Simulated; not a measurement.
# Notes on As₂Pt

```yaml
crystal:
  lattice:
    - [5.99934, 0.00000, 0.00000]
    - [0.00000, 5.99934, 0.00000]
    - [0.00000, 0.00000, 5.99934]
  atoms:
    - { symbol: Pt, position: [0.00000, 0.00000, 0.00000] }
    - { symbol: Pt, position: [0.50000, 0.00000, 0.50000] }
    - { symbol: Pt, position: [0.50000, 0.50000, 0.00000] }
    - { symbol: Pt, position: [0.00000, 0.50000, 0.50000] }
    - { symbol: As, position: [0.38000, 0.38000, 0.38000] }
    - { symbol: As, position: [0.12000, 0.62000, 0.88000] }
    - { symbol: As, position: [0.88000, 0.12000, 0.62000] }
    - { symbol: As, position: [0.62000, 0.88000, 0.12000] }
    - { symbol: As, position: [0.62000, 0.62000, 0.62000] }
    - { symbol: As, position: [0.88000, 0.38000, 0.12000] }
    - { symbol: As, position: [0.12000, 0.88000, 0.38000] }
    - { symbol: As, position: [0.38000, 0.12000, 0.88000] }
```

Single point with PBE, no spin polarisation. Cutoff 420 eV, PAW datasets, 6×6×6 Γ-centred k mesh, fermi-dirac filling (width 0.1 eV).

- Stress: The pressure is 4.2 GPa (compression positive), so with the atoms held at these fractions the cell would first expand.
- Forces: The largest is on As5 (and as large on other atoms): 0.59 eV/Å, components (0.34, 0.34, 0.34). It makes 0° with the line to a nearest neighbour, As9 at 2.49 Å, pointing towards it.
- Contacts: As–As at 2.49 Å: least valence density 0.54 e/Å³ and ELF 0.80 there. Pt–As at 2.50 Å: least valence density 0.57 e/Å³ and ELF 0.57 there. These are pseudo-fields; inside the PAW spheres they differ from the all-electron ones.
- Electronic structure: Counting bands on this mesh leaves a gap of 0.25 eV, but it is narrow, so a finer mesh and a narrower smearing would have to settle it.
- Charges: Bader charges in e: As +0.20, Pt -0.39. In the mean As gives up most and Pt takes most.
- Formation energy: -0.50 eV an atom against the elements' usual phases (free molecules for gases, crystals otherwise, with no correction for O₂ or N₂), so it is bound against them; other compounds may still compete. Relaxing would lower it.

Origin: a known structure type with other elements, at an estimated volume, so it need not be a known compound. Caveats: the gap is not wide against the smearing.

The run behind this (12 atoms in its input) took 3.5 min (wall time) on one thread (processor not recorded). The program was a development build.
